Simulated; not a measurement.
Method: DFT PBE, scalar-relativistic, plane waves, PAW. All cells share a 420 eV cutoff and Γ-centred k meshes spaced at most about 0.3 Å⁻¹ (2π included). No spin polarisation.

These are static total energies at zero pressure.

Question: Which of these relaxed structures of GaB3As4 is the lowest in energy?
1.

Space group P-43m (No. 215). a = 5.056 Å, b = 5.056 Å, c = 5.056 Å, α = 90.00°, β = 90.00°, γ = 90.00°
```tsv
atom	site	symmetry	x	y	z
Ga	1b	-43m	0.5000	0.5000	0.5000
B	3d	-42.m	0.5000	0.0000	0.0000
As	4e	.3m	0.7664	0.2336	0.7664
```

2.

Space group P-4m2 (No. 115). a = 3.534 Å, b = 3.534 Å, c = 10.273 Å, α = 90.00°, β = 90.00°, γ = 90.00°
| atom | site | symmetry | x | y | z |
| --- | --- | --- | --- | --- | --- |
| Ga | 1b | -4m2 | 0.5000 | 0.5000 | 0.0000 |
| B | 2e | 2mm. | 0.0000 | 0.0000 | 0.7302 |
| B | 1c | -4m2 | 0.5000 | 0.5000 | 0.5000 |
| As | 2g | 2mm. | 0.5000 | 0.0000 | 0.8436 |
| As | 2g | 2mm. | 0.5000 | 0.0000 | 0.3851 |

Answer: 2. The other, cell 1, lies 48 meV/atom higher. Counting As atoms around B and Ga (those within 1.25 times the shortest such distance or 1.15 times the sum of covalent radii): cell 2 has Ga 4, B 4; cell 1 has Ga 4, B 4. Both come from invented guesses. Shaken at random and relaxed again, cell 2 came back.

Cells without such a test can be saddle points. Some types were kept out of the candidates beforehand, so the set may lack a known form.
